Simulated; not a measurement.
Method: DFT PBE, scalar-relativistic, plane waves, PAW. Settings: cutoff 420 eV, Γ-centred meshes spaced at most about 0.3 Å⁻¹, and about 0.25 Å⁻¹ or finer for metals (2π included), Gaussian smearing. No spin polarisation.

These are static total energies at zero pressure.

Compare these two cells of Sr4LiS2, each relaxed at this level.

A.

```
CELL_PARAMETERS angstrom
7.44693 0.00000 0.00000
0.00000 4.28943 0.00000
-2.58723 0.00000 7.87906
ATOMIC_POSITIONS crystal
Li 0.00000 0.50000 0.00000
Sr 0.74262 0.00000 0.71875
Sr 0.24601 0.50000 0.72668
Sr 0.25738 0.00000 0.28125
Sr 0.75399 0.50000 0.27332
S 0.00000 0.00000 0.50000
S 0.50000 0.50000 0.50000
```

B.

```
CELL_PARAMETERS angstrom
2.11600 1.22167 16.28166
-2.11600 1.22167 16.28166
0.00000 -2.44334 16.28166
ATOMIC_POSITIONS crystal
Li 0.96373 0.96373 0.96373
Sr 0.57486 0.57486 0.57486
Sr 0.09400 0.09400 0.09400
Sr 0.35493 0.35493 0.35493
Sr 0.83319 0.83319 0.83319
S 0.72442 0.72442 0.72442
S 0.46368 0.46368 0.46368
```

Question: Which form is favoured at zero pressure, and by what margin per atom?

Answer: B is lower, by 108 meV/atom. A has space group P2/m (No. 10), 36.0 Å³/atom and no gap on its mesh; B has space group R3m (No. 160), 36.1 Å³/atom and no gap. In A, Li has 6 Sr at 3.31–3.33 Å; around Sr on its first site lie 3 S at 3.02 Å, 2 Li at 3.31 Å and 9 Sr at 4.25–4.30 Å; S on its first site has 6 Sr at 3.02–3.06 Å; 2 more sites not described. In B, around Li lie 6 Sr at 3.65–3.74 Å and 6 Li at 4.23 Å; Sr on its first site is surrounded by 3 Li at 3.65 Å and 9 Sr at 4.23–4.40 Å; S on its first site is surrounded by 6 Sr at 3.01–3.02 Å; 4 more sites not described. Origin: A, invented; B, invented, then shaken at random and relaxed again.

In P2/m, R3m an odd number of electrons in the primitive cell allows no gap without spin; a larger cell or a magnetic state could open one. A magnetic state wasn't ruled out in cells without spin, among them P2/m, R3m. Cells relaxed within their symmetry can be saddle points.
